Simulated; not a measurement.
## Defects and dopants in LaCrAsO

Calculated with a plane-wave PAW code (scalar-relativistic, PAW set soft_2), not measured. The host crystal, relaxed (Kohn–Sham gap 0.00 eV):

```cif
data_structure
_symmetry_space_group_name_H-M 'P 1'
_symmetry_Int_Tables_number 1
_cell_length_a 4.0544
_cell_length_b 4.0544
_cell_length_c 8.6631
_cell_angle_alpha 90.000
_cell_angle_beta 90.000
_cell_angle_gamma 90.000
_cell_volume 142.40
loop_
_atom_site_label
_atom_site_type_symbol
_atom_site_fract_x
_atom_site_fract_y
_atom_site_fract_z
_atom_site_occupancy
La1 La 0.50000 0.00000 0.13866 1
La2 La 0.00000 0.50000 0.86134 1
Cr1 Cr 0.00000 0.00000 0.50000 1
Cr2 Cr 0.50000 0.50000 0.50000 1
O1 O 0.00000 0.00000 0.00000 1
O2 O 0.50000 0.50000 0.00000 1
As1 As 0.50000 0.00000 0.65180 1
As2 As 0.00000 0.50000 0.34820 1
```

Atoms are relaxed in small periodic supercells at the host's cell. Formation energies are those of the neutral defect, with atoms from and to the elements' standard states and no corrections; they are left out where an element with a U changes, an open 4f shell is known to end too high at times, atoms moved far or the cell holds a carrier in a band. Distances are those to the atoms of the nearest element, out to 1.25 times the shortest (mean and range); atoms of other elements can lie among them. They are left out where the atom moved off its site or the cell is too small to hold the shell. Moments under 0.05 μB aren't shown.

| defect | method | host atoms | formation energy (eV) | nearest element, host → defect (Å) | notes |
| --- | --- | --- | --- | --- | --- |
| Al on a La site | PBEsol | 16 | – | – | a b |
| As vacancy | PBEsol | 16 | ? | ? | a |
| La vacancy | PBEsol | 16 | 8.21 | 4 O: 2.36 → 2.46 | c |

Notes: a, atoms kept the symmetry of the start, so a distorted state could lie lower; b, atoms moved by 0.8 Å or more, so the name tells the start and not the end, and no energy is given; c, one start alone.

Question: What does the calculation give for the withheld row?

Answer: formation energy (eV): 4.27; nearest element, host → defect (Å): 4 Cr: 2.42 → 2.34.

Caveats: state may not be the lowest; small cells.

Wall-clock times, where recorded: PBEsol single point (3 runs, 16 atoms), 3.8 to 8.8 s each; PBEsol cell relaxation (6 runs, 8 atoms), 16 to 83 s each; PBEsol relaxation (3 runs, 15 to 16 atoms), 31 s to 6 min each. They ran on 8 threads of Arm Neoverse V1 or Intel Xeon 6975P-C (Granite Rapids). Launch command: `dft run input.yaml --threads 8 --pin off --max-ram 14336MiB --backend cpu --events-out ev --progress --plain --runs-dir out`. This isn't a like-for-like benchmark. The machines were shared, so the times are rough. The program was a development build.
